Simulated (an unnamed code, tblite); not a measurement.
## A script for Be₃CdO₄ (GFN2-xTB)

These are simulated results from tblite 0.8.0, not measurements. The cell was built from a prototype and was relaxed with r2SCAN in plane waves (unnamed code). It may be hypothetical. All runs are without spin polarisation.

The symmetry is P-43m (No. 215, cubic); conventional cell a = 4.155 Å, 8.97 Å³ an atom. Be has 4 O at 1.73 Å; O has 3 Be at 1.73 Å and 1 Cd at 2.06 Å; Cd has 4 O at 2.06 Å.

tblite solves periodic systems at the zone centre alone, so the script builds a cluster of 2×2×2 conventional cells (64 atoms), which folds in a coarse mesh of k points.

The script, run.py:

```python
import json
from ase import Atoms
from ase.build import make_supercell
from ase.units import Bohr, GPa, Hartree
from tblite.interface import Calculator

atoms = Atoms(['Be', 'O', 'Be', 'O', 'Be', 'O', 'Cd', 'O'],
              cell=[[4.1553816, 0.0, 0.0], [0.0, 4.1553816, 0.0], [0.0, 0.0, 4.1553816]],
              scaled_positions=[[0.5, 0.0, 0.0], [0.785714711, 0.214285289, 0.214285289], [0.0, 0.5, 0.0], [0.214285289, 0.785714711, 0.214285289], [0.0, 0.0, 0.5], [0.214285289, 0.214285289, 0.785714711], [0.5, 0.5, 0.5], [0.785714711, 0.785714711, 0.785714711]],
              pbc=True)
cluster = make_supercell(atoms, [[2, 0, 0], [0, 2, 0], [0, 0, 2]])
calc = Calculator('GFN2-xTB', cluster.numbers, cluster.positions / Bohr, lattice=cluster.cell[:] / Bohr, periodic=cluster.pbc)
calc.set('temperature', 0.02 / Hartree)
calc.set('max-iter', 150)
res = calc.singlepoint()
levels = res.get('orbital-energies') * Hartree
nv = round(res.get('orbital-occupations').sum() / 2)
cells = len(cluster) // len(atoms)
out = {'energy_per_cell': res.get('energy') * Hartree / cells, 'homo': levels[nv - 1], 'lumo': levels[nv],
       'stress': (-res.get('virial') * Hartree / cluster.get_volume() / GPa).tolist(), 'charges': res.get('charges')[:len(atoms)].tolist(), 'electrons': 2 * nv / cells}
json.dump(out, open('results.json', 'w'))
for key, value in out.items():
    print(key, value)
```

Command: `python run.py`.

Output:

```
------------------------------------------------------------
  cycle        total energy    energy error   density error
------------------------------------------------------------
      1     -141.9584147314  -1.4222690E+02   5.1431874E-01
      2     -114.0137900963   2.7944625E+01   5.0116516E-01
      3     -141.3077885012  -2.7293998E+01   2.9916173E-01
      4     -154.7709081671  -1.3463120E+01   7.2137312E-02
      5     -154.8516565945  -8.0748427E-02   4.9702408E-02
      6     -155.3623249957  -5.1066840E-01   1.5091187E-02
      7     -155.4026214007  -4.0296405E-02   9.0583450E-03
      8     -155.4250521514  -2.2430751E-02   7.2074389E-04
      9     -155.4250894995  -3.7348082E-05   5.2849995E-04
     10     -155.4250956521  -6.1525747E-06   4.0206692E-04
     11     -155.4250899756   5.6764638E-06   3.0185521E-04
     12     -155.4251047040  -1.4728375E-05   8.6398757E-05
     13     -155.4251055469  -8.4289422E-07   7.3200282E-05
     14     -155.4251064782  -9.3132687E-07   1.7518521E-05
------------------------------------------------------------

energy_per_cell -528.6665712821135
homo -12.80068926681169
lumo -11.115820073132644
stress [[-13.738147873954262, 2.5259275266741384e-05, 2.525927476389436e-05], [2.5259275266822906e-05, -13.738147873963383, 2.5259274301745668e-05], [2.5259274764061655e-05, 2.5259274301632853e-05, -13.738147873955748]]
charges [0.761627954940411, -0.6615064997739675, 0.7616279549455918, -0.6615064997738278, 0.7616279549310833, -0.6615064997739875, 0.36113134799790214, -0.661505600828723]
electrons 32.0
```

The cycle table is in hartree for the whole cluster, and the lines after it are in eV (the energy for one cell). The printed stress is in GPa and positive in compression, and the pressure is its mean diagonal.

GFN2-xTB gives a gap of 1.68 eV. On the same cell, plane-wave PBE (unnamed code, 6×6×6 k points and the special points) gives a gap of 2.92 eV and r2SCAN a gap of 3.47 eV; on shared hosts these took about 4.7 and 10 core-seconds on the 8-atom cell. Semilocal gaps usually lie below measured ones. xTB was fitted to molecules, so gaps, charges and pressures of solids can be far off, and the gap also depends on the size of the cluster.

The same script was run on cells scaled at fixed shape and fractional coordinates:

| volume (Å³/atom) | energy (meV/atom) | pressure (GPa, positive in compression) | gap (eV) |
| --- | --- | --- | --- |
| 7.89 | -50.2 | -0.77 | 2.13 |
| 8.43 | -34.2 | -8.38 | 1.88 |
| 8.97 | 0.0 | -13.74 | 1.68 |
| 9.51 | 52.8 | -17.61 | 1.53 |
| 10.05 | 117.0 | -20.48 | 1.41 |

The minimum lies beyond the smallest of these volumes.

xTB was fitted mostly to molecules, and a small cluster samples few k points, so gaps, pressures and kinks along a curve can be far from a solid's.

The runs are scalar-relativistic, without spin-orbit coupling.
